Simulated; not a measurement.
## CrB: single point with PBE

Crystal: CrB.

```xyz
2
Lattice="0.0000 2.0797 2.0797 2.0797 0.0000 2.0797 2.0797 2.0797 0.0000" Properties=species:S:1:pos:R:3 pbc="T T T"
Cr    2.0535    2.0539    2.1082
B     0.0205   -0.0130    0.0496
```

The cell was built by a generator and needn't be a form met in nature.

The cell isn't the ideal one: atoms moved at random, drawn with an rms of 0.05 Å.

```json
{"Program": "unnamed code", "Task": "single point", "Functional": "PBE", "Potentials or basis": "all-electron LAPW, scalar-relativistic", "Cutoff": "333 eV (chosen from the basis error)", "Basis error allowed": "0.001 eV/atom", "k mesh": "11 × 11 × 11", "Occupations": "fermi-dirac, width 0.05 eV", "Spin": "collinear spin, ferromagnetic start", "Starting moments": "[3.0, 0.0] μB"}
```

The pressure is 0.3 GPa and the largest force is 0.626 eV/Å. The band gap on the k mesh is none (metal or under the smearing width), the net moment is 0.00 μB per cell and the absolute moment is 0.00 μB per cell. The loewdin charges are Cr +0.49; B -0.47 e.

Forces on the atoms (eV/Å):
```
Cr   0.555  0.150  0.248
B   -0.555 -0.150 -0.248
```

Stress tensor (GPa, compression positive):
```
 0.79 -0.13 -0.22
-0.13 -0.01 -0.06
-0.22 -0.06  0.11
```

Levels at points of the mesh, in eV from the Fermi level:
Spin up:
```tsv
k point	band 6	band 7	band 8	band 9	band 10	band 11	band 12	band 13
(0.00, 0.00, 0.00)	-11.82	-1.29	-1.29	-1.27	-0.54	-0.51	4.25	4.25
```
Spin down:
```
           k point  band 5  band 6  band 7  band 8  band 9  band 10  band 11  band 12  band 13  band 14
(0.00, 0.00, 0.00)  -43.22  -11.82   -1.29   -1.29   -1.27    -0.54    -0.51     4.25     4.25     4.27
```

Wall time 110 s on 2 threads of Intel(R) Xeon(R) Platinum 8375C CPU @ 2.90GHz (Ice Lake) (shared host), peak memory 1.3 GiB.

Caveat: the starting moments collapsed, and a magnetic state may lie lower; the starting moments weren't kept.
